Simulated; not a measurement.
## SnPb₃O₄ (Pm) at 2 levels of theory

One geometry, relaxed with PBE; plane waves with PAW potentials, scalar-relativistic. No spin polarisation. Gaps are the least over mesh and band path; pressure is positive in compression.

```cif
data_structure
_symmetry_space_group_name_H-M 'Pm'
_symmetry_Int_Tables_number 6
_cell_length_a 5.7978
_cell_length_b 4.7102
_cell_length_c 6.2563
_cell_angle_alpha 90.000
_cell_angle_beta 96.356
_cell_angle_gamma 90.000
_cell_volume 169.80
loop_
_atom_site_label
_atom_site_type_symbol
_atom_site_symmetry_multiplicity
_atom_site_Wyckoff_symbol
_atom_site_fract_x
_atom_site_fract_y
_atom_site_fract_z
_atom_site_occupancy
Sn1 Sn 1 a 0.00528 0.00000 0.79139 1
Pb1 Pb 1 b 0.00816 0.50000 0.21691 1
Pb2 Pb 1 b 0.45716 0.50000 0.78064 1
Pb3 Pb 1 a 0.54869 0.00000 0.22447 1
O1 O 1 a 0.91806 0.00000 0.11083 1
O2 O 1 b 0.07853 0.50000 0.86729 1
O3 O 1 b 0.61394 0.50000 0.13077 1
O4 O 1 a 0.37017 0.00000 0.87771 1
```

| level | cutoff (eV) | k mesh | gap (eV) | pressure (GPa) |
| --- | --- | --- | --- | --- |
| PBE | 420 | 6×6×6 | 1.81 | 0.0 |

What comes out on the same cell with r2SCAN?

| level | cutoff (eV) | k mesh | gap (eV) | pressure (GPa) |
| --- | --- | --- | --- | --- |
| r2SCAN | 500 | 6×6×6 | 2.13 | -3.2 |

Spin-orbit coupling matters for the bands of heavy elements and is left out. The cell holds layers, chains or molecules and no dispersion correction was added, so their binding is poorly described.

The cell was found from a structure generator's guess, not taken from experiment.

Wall time of the runs with 8 atoms in the input, where recorded: PBE single point, 3 min; r2SCAN single point, 4.7 min; PBE cell relaxation, 4.8 min. They ran on 4 threads of Intel Xeon at 2.5 GHz (Skylake/Cascade Lake). Launch command: `dft run input.yaml --threads 4 --pin off --max-ram 8192MiB --backend cpu --events-out ev --progress --plain --runs-dir out`. Each time covers all that its run computed. The hosts were shared, and the program was a development build.
